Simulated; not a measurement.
The calculation used DFT PBE, scalar-relativistic, plane waves, PAW. All cells share a 420 eV cutoff and Γ-centred k meshes spaced at most about 0.3 Å⁻¹ (about 0.25 or finer for metals, 2π included). No spin polarisation.

Temperature and zero-point effects are left out.

Task: Order these relaxed structures of ZnTe2O3 by energy, lowest first, with the energy over the lowest of them.
A.

```cif
data_structure
_symmetry_space_group_name_H-M 'R-3m:H'
_symmetry_Int_Tables_number 166
_cell_length_a 5.8220
_cell_length_b 5.8220
_cell_length_c 9.1466
_cell_angle_alpha 90.000
_cell_angle_beta 90.000
_cell_angle_gamma 120.000
_cell_volume 268.49
loop_
_atom_site_label
_atom_site_type_symbol
_atom_site_symmetry_multiplicity
_atom_site_Wyckoff_symbol
_atom_site_fract_x
_atom_site_fract_y
_atom_site_fract_z
_atom_site_occupancy
Zn1 Zn 3 a 0.00000 0.00000 0.00000 1
Te1 Te 6 c 0.33333 0.66667 0.33851 1
O1 O 9 d 0.83333 0.16667 0.16667 1
```

B.

```cif
data_structure
_symmetry_space_group_name_H-M 'P6/mmm'
_symmetry_Int_Tables_number 191
_cell_length_a 5.7090
_cell_length_b 5.7090
_cell_length_c 3.3862
_cell_angle_alpha 90.000
_cell_angle_beta 90.000
_cell_angle_gamma 120.000
_cell_volume 95.58
loop_
_atom_site_label
_atom_site_type_symbol
_atom_site_symmetry_multiplicity
_atom_site_Wyckoff_symbol
_atom_site_fract_x
_atom_site_fract_y
_atom_site_fract_z
_atom_site_occupancy
Zn1 Zn 1 a 0.00000 0.00000 0.00000 1
Te1 Te 2 c 0.33333 0.66667 0.00000 1
O1 O 3 g 0.50000 0.00000 0.50000 1
```

Result: A (0 meV/atom), B (245 meV/atom). Forms: A R-3m; B P6/mmm. Both come from invented guesses.

Spin–orbit coupling, which can matter for Te, is left out. Cells relaxed within their symmetry can be saddle points. Some types were kept out of the candidates beforehand, so the set may lack a known form.
